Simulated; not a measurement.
**Guessed and relaxed cells of Ti₂C**

A trial structure of Ti₂C was built thus: species swapped into a database cell of HgI2 (Cmc2_1, No. 36), with C on the Hg sites and Ti on the I sites. The dimensions are guesses.

start.cif

```cif
data_structure
_symmetry_space_group_name_H-M 'Cmc2_1'
_symmetry_Int_Tables_number 36
_cell_length_a 3.3372
_cell_length_b 5.2228
_cell_length_c 9.8297
_cell_angle_alpha 90.000
_cell_angle_beta 90.000
_cell_angle_gamma 90.000
_cell_volume 171.32
loop_
_atom_site_label
_atom_site_type_symbol
_atom_site_symmetry_multiplicity
_atom_site_Wyckoff_symbol
_atom_site_fract_x
_atom_site_fract_y
_atom_site_fract_z
_atom_site_occupancy
Ti1 Ti 4 a 0.50000 0.08940 0.13680 1
Ti2 Ti 4 a 0.50000 0.59310 0.87110 1
C1 C 4 a 0.50000 0.34140 0.00390 1
```

Computed with DFT PBE, scalar-relativistic, plane waves, PAW. Cutoff 420 eV, Gaussian smearing, Γ-centred meshes. Cell and atoms relax first on a coarse mesh, the cell is then made exact in the group found at 0.06 to 0.08 Å, and last on a converged mesh; the steps can't lower the symmetry of their start. No spin polarisation.

end.cif

```cif
data_structure
_symmetry_space_group_name_H-M 'P6_3mc'
_symmetry_Int_Tables_number 186
_cell_length_a 3.0729
_cell_length_b 3.0729
_cell_length_c 9.7663
_cell_angle_alpha 90.000
_cell_angle_beta 90.000
_cell_angle_gamma 120.000
_cell_volume 79.87
loop_
_atom_site_label
_atom_site_type_symbol
_atom_site_symmetry_multiplicity
_atom_site_Wyckoff_symbol
_atom_site_fract_x
_atom_site_fract_y
_atom_site_fract_z
_atom_site_occupancy
Ti1 Ti 2 a 0.00000 0.00000 0.62118 1
Ti2 Ti 2 b 0.66667 0.33333 0.38556 1
C1 C 2 b 0.33333 0.66667 0.50506 1
```

The symmetry goes from Cmc2_1 (No. 36) to P6_3mc (No. 186). The volume per atom shrinks by 6.8 %, from 14.3 to 13.3 Å³. The shortest distance goes from 1.85 Å (Ti–C) to 2.11 Å (Ti–C). The end is written in a standard setting, so origin, axes and order of atoms can differ from the start's.

For Ti₂C, the volume per atom is 13.31 Å³ and the density is 4.48 g/cm³. The energy over the elements is −0.62 eV/atom and the gap on the 12×12×4 mesh of the 6-atom cell is 0 eV (a metal).

Energies over the elements count from the elements' standard structures at the same level, with no fitted energy shifts.

The last run used Gaussian smearing of 0.10 eV. The end has Cmc2_1 (No. 36) at a tolerance of 0.01 Å; the cell shown is made exact in the group found at 0.05 Å. The reference form of C is held partly by dispersion forces, which this level lacks. A structure relaxed within its symmetry needn't be a true minimum. Another cell of the same search, in Fd-3m, lies 40 meV/atom lower, so this cell isn't the stable form at this level.

Wall time of the runs, where recorded: PBE single point (6 atoms), 73 s; PBE cell relaxation (3 runs, 6 to 12 atoms), 98 s to 7.7 min each. They ran on one thread of AMD EPYC (Zen 3). Launch command: `dft run input.yaml --threads 1 --pin off --max-ram 2560MiB --backend cpu --events-out ev --progress --plain --runs-dir out`. This isn't a like-for-like benchmark. The hosts were shared, and the program was a development build.
